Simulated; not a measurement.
# MnSi (Pm-3m): further runs, part 2 of 2

The steps go on from the part before.

### Step 5. Single point, HF, collinear spin, ferromagnetic start

File input:

```
crystal:
  lattice:
    - [3.07218072, 0.0, 0.0]
    - [0.0, 3.07218072, 0.0]
    - [0.0, 0.0, 3.07218072]
  atoms:
    - { symbol: Mn, position: [0.0, 0.0, 0.0], spin: 4.0 }
    - { symbol: Si, position: [0.5, 0.5, 0.5] }
hamiltonian:
  xc: hf
  pseudopotentials: { kind: paw }
magnetization:
  spin_polarized: true
kpoints:
  mp_grid: { grid: [5, 5, 5] }
scf:
  occupations: { method: fermi_dirac, width: 0.05 }
output:
  forces: true
  stress: true
  eigenvalues: true
```

Potentials or basis: built-in PAW.

What it wrote:

```text
Warning: output.stress: scf.convergence.dr2_threshold = 1e-7 eV (the SCF's general default) is looser than the 2e-10 eV advised for a printed stress (1e-10 eV for each atom of the cell: 2). What an SCF threshold leaves in a stress goes as its square root, and in the free energy as the threshold itself, and one threshold admits the most on a small cell: of the crystals measured, under no hybrid functional and no lock of the moments, on runs that ended without the residual-converged pass, on stresses that held no estimate of that error, the worst erred by over 100 MPa in a component at 1e-7 eV an atom and by under 5 at 1e-10. Set scf.convergence.dr2_threshold to 2e-10 eV or tighter. The threshold is an SCF's pass mark: one that does not reach it within its budget of iterations ends unconverged, or closes short of it on a stop that the run arms, and scf.convergence.dr2_threshold's page says what that costs each kind of run
Warning: output.stress: scf.exx.energy_threshold = 1e-6 eV is looser than the 2e-8 eV advised for a stress under a hybrid functional (1e-8 eV for each atom of the cell: 2). Every SCF of the exchange loop can meet its threshold on dr2 while the loop round them stops early: no threshold on dr2 bounds what that leaves in the stress. Set scf.exx.energy_threshold to 2e-8 eV or tighter. The threshold is the loop's pass mark: a loop that does not reach it within its budget of cycles ends unconverged, and scf.exx.energy_threshold's page has the law
GPUs: using 1 of 1 available (devices: 1).
Engine: dft, x86_64-unknown-linux-gnu
Pseudopotentials: kind: paw
Pseudopotential: Mn, paw, valence charge 15, recommended cutoff 420 eV (normal), Mn.paw
Pseudopotential: Si, paw, valence charge 4, recommended cutoff 420 eV (normal), Si.paw
Functional definition: HF
  exchange = exact_x
  correlation = 0
device memory: the entry about to start is reckoned to put 0.7 GiB on a device that reports 30.5 GiB free (of which the cap on the GPU budget leaves the run 18.0 GiB)
GPU FFT provider: cuFFT
GPU libraries: cuBLAS 13.8.2, cuFFT 12.4.0, cuSOLVER 12.3.4
Crystal: 2 atoms, lattice volume = 28.996 Å³
Basis set: ecut = 420 eV, 587 PW (Γ)
Bands: 16, of which v1, the nominal top of the filled ones, is band 10 counted from 1 (9 counted from 0)
Symmetry: 48 space group operations
Space group: Pm-3m (ITA 221), of the structure as read, at distance tolerance 3.1e-5 Å
Magnetic group: BNS 221.92 (UNI 1594), of the structure as read, at distance tolerance 3.1e-5 Å
k-points: 10 of 125
Non-local potential: Mn, projectors of the file, l = 0: 3, l = 1: 2, l = 2: 3, l = 3: 1
Non-local potential: Si, projectors of the file, l = 0: 2, l = 1: 2, l = 2: 2
PAW form: soft (Blöchl's): semilocal exchange-correlation on the pseudo side does not see the compensation charge
PAW frozen core: Mn, regenerated for the run's functional, and the local potential with it (the file was generated under x = pbe(κ = 0.804, μ = 0.2195149727645171), c = pbe(β = 0.06672455060314922))
PAW frozen core: Si, regenerated for the run's functional, and the local potential with it (the file was generated under x = pbe(κ = 0.804, μ = 0.2195149727645171), c = pbe(β = 0.06672455060314922))
PAW one-centre angular grid: Mn, 590 points (default); XC on 64 Gauss nodes
PAW one-centre angular grid: Si, 110 points (default); XC on 64 Gauss nodes
[... 366 lines left out ...]
this state was not tested for a lower state beside it, because the functional holds exact exchange (a hybrid, or Hartree-Fock), whose exchange loop this test does not read (fock_operator); the stability check (scf.self_checks: high) cannot read this state: a pseudopotential is PAW: the check reads norm-conserving sets alone
hybrid SCF converged: 20 outer / 126 inner (+15 warm-up), last move |dexx| = 1.84e-9 eV, tail = 1.94e-9 eV
Magnetization: 4.0080 μB (11.5040 up, 7.4960 down)
Absolute magnetization: 5.2057 μB (∫|ρ↑−ρ↓|, with the PAW one-centre terms)
Spin contamination: 0.7456 ħ² per cell (⟨S²⟩ above its minimum at these occupations)
Per-site moments (μB) at R_I (Å): [(4.52303295494317, 1.0974919512714165), (-0.4107198152241952, 1.0974919512714165)]
Free energy (F): -4491.388931 eV
Frozen-core exchange: fock
Harris-Foulkes:  -4491.388931 eV  (|F-HF|=1.71e-10)
Internal energy: -4491.385875 eV  (E = F + TS)
E sigma→0 (E₀):  -4491.387403 eV
Entropy (-TS):   -0.003056 eV (-1.528 meV/atom)
Fermi energy:    15.137287 eV
--- Per-component energies (eV) ---
  E_band       = -435.555205
  E_kinetic    = 344.807605
  E_local      = -2315.672908  (includes V_loc(G=0)·N_el)
  E_nonlocal   = 279.171140
  E_hartree    = 981.183026
  E_xc         = 0.000000
  E_vxc        = 0.000000  (∫ρ·V_xc dr)
  E_exx        = -323.076273  (= α·E_x^exact, valence–valence)
  E_paw        = -1628.910756  (= ΣΔE_a)
  E_vpaw       = -60.073924  (= ΣTr[D̂ρ^β])
  E_aug_tail   = -0.000003  (compensation charges beyond the density's cutoff)
  E_ewald      = -1828.021692
  E_core_change = -0.866015  (= ΣΔE_core)
  E_smearing   = -0.003056  (= −TS)
  E_closure    = -0.000000  (closes the sum)
  Σ components = -4491.388931   (vs F -4491.388931, Δ=0.00e0)
--- Forces (eV/Å), atoms counted from 1 ---
  atom   1  Mn    -0.00000000     0.00000000     0.00000000
  atom   2  Si     0.00000000    -0.00000000     0.00000000
  max |Σ_I F_I| component: 9.44e-25 eV/Å
--- Stress (GPa, compression-positive) ---
       37.606401       0.000000       0.000000
        0.000000      37.606401       0.000000
        0.000000       0.000000      37.606401
  P = ⅓ Tr σ = 37.6064 GPa (376.064 kbar)
--- Band table (eV; the first three rows and the last of 20) ---
  k-point 0 ↑: bands = ["-92.8922", "-56.2932", "-56.2932", "-56.2932", "-5.2026", "-0.0600", "-0.0600", "1.5180", "1.5180", "1.5180", "19.7009", "19.7009", "19.7009", "24.2087", "24.2087", "27.5599"]
  k-point 1 ↑: bands = ["-92.8907", "-56.3091", "-56.2899", "-56.2899", "-4.3227", "0.0161", "0.1626", "1.2853", "1.2853", "1.5354", "11.6792", "20.9361", "20.9361", "24.5717", "26.6569", "31.6047"]
  k-point 2 ↑: bands = ["-92.8886", "-56.3373", "-56.2860", "-56.2860", "-1.8656", "0.1398", "0.2603", "0.9390", "0.9390", "1.5664", "5.4766", "23.9065", "23.9065", "25.2960", "28.1099", "28.8207"]
  k-point 9 ↓: bands = ["-82.3271", "-43.4829", "-43.4781", "-43.4781", "2.6093", "6.9723", "6.9723", "9.6761", "19.1815", "19.5706", "19.5706", "27.9611", "27.9611", "28.8718", "29.7739", "29.7739"]
```

Wall time 42 s (1 × NVIDIA H100 80GB HBM3 with 2 threads of AMD EPYC 7R13 (Zen 3), shared host); peak memory 1.7 GiB.

The run converged, but a check on its numbers failed (symmetry, net force, bounds or a known fault of this set-up), so they aren't taken as properties of the crystal.

Caveat: the k mesh is coarse (spacing up to 0.41 Å⁻¹), so the values aren't converged, least of all with exact exchange; the magnetic or orbital state may not be the lowest; the pressure holds a Pulay correction of +1.0 GPa for the finite cutoff; the PAW data sets come from PBE, with cores solved anew for the run's functional, which leaves a small shift of forces and pressure; the thresholds are loose for stress.

### Step 6. Relaxation of cell and atoms, HF, collinear spin, ferromagnetic start

Edit input of step 5 so:

```diff
@@ -21 +21,5 @@
   eigenvalues: true
+relax:
+  f_tol: 0.01
+  max_steps: 40
+  cell: { stress_tol: 0.05 }
```

Potentials or basis: built-in PAW.

Wall time 2.7 min (1 × NVIDIA H100 80GB HBM3 with 2 threads of AMD EPYC 7R13 (Zen 3), shared host); peak memory 2 GiB.

The run converged. Its results:

| Property | Result |
| --- | --- |
| Free energy | -4492.6844 eV |
| Relaxed volume | 20.85 Å³/atom |
| Relaxed cell | a = 3.468 Å, b = 3.468 Å, c = 3.468 Å, α = 90.00°, β = 90.00°, γ = 90.00° |
| Space group after relaxing (to 0.05 Å) | Pm-3m (No. 221) |
| Energy gained by relaxing | 647.7 meV/atom |
| Ionic steps | 8 |
| Pressure after relaxing | 0.0 GPa |
| Band gap on the k mesh | none (metal or under the smearing width) |
| Net moment | 4.20 μB per cell |
| Absolute moment | 5.60 μB per cell |
| Site moments | Mn +4.82; Si -0.51 μB |

The path:
```tsv
step	energy change (eV)	largest force (eV/Å)	volume (Å³)
1	0.0000	0.0000	29.00
2	-0.8696	0.0000	33.45
3	-1.2036	0.0000	38.33
4	-1.2494	0.0000	40.98
5	-1.2494	0.0000	41.78
6	-1.2953	0.0000	41.78
7	-1.2957	0.0000	41.70
8	-1.2955	0.0000	41.70
```

Final structure:
```yaml
crystal:
  lattice:
    - [3.46766, 0.00000, 0.00000]
    - [0.00000, 3.46766, 0.00000]
    - [0.00000, 0.00000, 3.46766]
  atoms:
    - { symbol: Mn, position: [0.00000, 0.00000, 0.00000] }
    - { symbol: Si, position: [0.50000, 0.50000, 0.50000] }
```

Levels at points of the mesh, in eV from the Fermi level:
Spin up:
| k point | band 9 | band 10 | band 11 | band 12 | band 13 | band 14 |
| --- | --- | --- | --- | --- | --- | --- |
| (0.00, 0.00, 0.00) | -13.22 | -13.22 | 4.55 | 4.55 | 4.55 | 7.57 |
Spin down:
```tsv
k point	band 3	band 4	band 5	band 6	band 7	band 8	band 9	band 10	band 11	band 12
(0.00, 0.00, 0.00)	-57.51	-57.51	-17.09	3.23	3.23	3.23	5.17	5.17	8.41	11.29
```

Caveat: the k mesh is coarse (spacing up to 0.41 Å⁻¹), so the values aren't converged, least of all with exact exchange; the magnetic or orbital state may not be the lowest; the volume moved by over 15 %; the plane-wave basis is chosen anew once the cell has moved, so the energies of steps on either side of that aren't comparable; the pressure holds a Pulay correction of +0.7 GPa for the finite cutoff; the PAW data sets come from PBE, with cores solved anew for the run's functional, which leaves a small shift of forces and pressure.

### Step 7. Summary

```tsv
task	level	cell	cutoff (eV)	gap on the mesh (eV)	pressure (GPa)	moment (μB)
single point	r2SCAN0	as given	500	none	4.8	3.88
single point	r2SCANh	as given	500	none	-4.9	3.43
single point	r2SCAN50	as given	500	none	10.1	3.98
relaxation of cell and atoms	HF	relaxed	420	none	0.0	4.20
```

Alike in all rows: potentials or basis built-in PAW; spin collinear, ferromagnetic start; k mesh 5 × 5 × 5; smearing fermi-dirac 0.05 eV; the mesh is coarse, so values aren't converged.

Caveats: all runs use coarse meshes; the magnetic or orbital state may not be the lowest; the PAW data sets come from PBE, with cores solved anew for the run's functional, which leaves a small shift of forces and pressure; the thresholds are loose for stress (some runs); the volume moved by over 15 % (some runs); the plane-wave basis is chosen anew once the cell has moved, so the energies of steps on either side of that aren't comparable (some runs).

Total energies depend on the potentials used, so only differences within one code and one set of settings carry meaning.
